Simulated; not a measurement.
## ThCr2Si2-type LaCo₂B₂

Level of theory: DFT, PBE with spin–orbit coupling, two-component spinors; plane waves to 420 eV with PAW datasets, Γ-centred 12×12×12 mesh, 0.05 eV Gaussian smearing; PAW files: the program's generated set soft_2.

```
CELL_PARAMETERS angstrom
-1.79862 1.79862 5.13335
1.79862 -1.79862 5.13335
1.79862 1.79862 -5.13335
ATOMIC_POSITIONS crystal
La 0.00000 0.00000 0.00000
Co 0.75000 0.25000 0.50000
Co 0.25000 0.75000 0.50000
B 0.33285 0.33285 0.00000
B 0.66715 0.66715 0.00000
```

The Crystallography Open Database holds a cell of this formula and space group, from which this one stands far in volume, proportions or bonds. The database's entry of this formula in the relaxed cell's space group, I4/mmm, has axes of 3.619 × 3.619 × 10.223 Å and 13.39 Å³/atom (1987), the relaxed one 3.597 × 3.597 × 10.267 Å and 13.29.

Magnetic state: non-magnetic, site spin moments none.

The run above is the reference. The same cell was run again with other input settings; several of them aren't fit for production, so the rows show the settings' effect and aren't properties of the material.

| keys changed | outcome | ΔE (meV/atom) | P (GPa) | gap on the mesh (eV) | cell moment (μB) | largest force component (eV/Å) | SCF iterations | rough core-seconds | new warnings |
| --- | --- | --- | --- | --- | --- | --- | --- | --- | --- |
| none (reference) | converged | 0.0 | 0.0 | metal | 0.00 | 0.001 | – | – | – |
| basis.ecutrho_ratio: 4 → 6 | converged | 0.0 | 0.0 | metal | 0.00 | 0.001 | 18 | 400 | – |
| accuracy: "low"; scf.algorithm: "density_mixing" | converged | 0.0 | 0.0 | metal | 0.00 | 0.001 | 18 | 600 | – |

ΔE is the energy with the smearing extrapolated to zero. It is left out where the change alters the Hamiltonian or the spin treatment. The varied runs start from atomic densities (corrected by the program's trained start where that serves), with the default search for lower states unless a row changes it.

(1) What happens with these changes: hamiltonian.xc: "pbe" → "rpbe"; kpoints.mp_grid.grid: [12, 12, 12] → [6, 6, 6]?

(2) What happens with these changes: scf.algorithm: "density_mixing"; hamiltonian.hubbard: {"sites": [{"species": "La", "l": "f", "u_eff": 1.0}], "double_counting": "fll"}; scf.eigensolver.kind: "davidson"?

Answers:

(1) outcome converged, P (GPa) 3.4, gap on the mesh (eV) metal, cell moment (μB) 0.00, largest force component (eV/Å) 0.170, SCF iterations 18, rough core-seconds 110.

(2) outcome converged, P (GPa) 0.2, gap on the mesh (eV) metal, cell moment (μB) 0.00, largest force component (eV/Å) 0.018, SCF iterations 19, rough core-seconds 900, new warnings filled band counts differ across k points.

2 further runs (cut off, refused for memory, with changed atoms or starts, or in doubt) are left out.

Of the reference: The starting moments died out; a magnetic state reached from other starts isn't excluded.

Hardware for the timed runs behind this: 4 threads of Arm Neoverse V2. The hosts were shared with other jobs. The program was a development build.
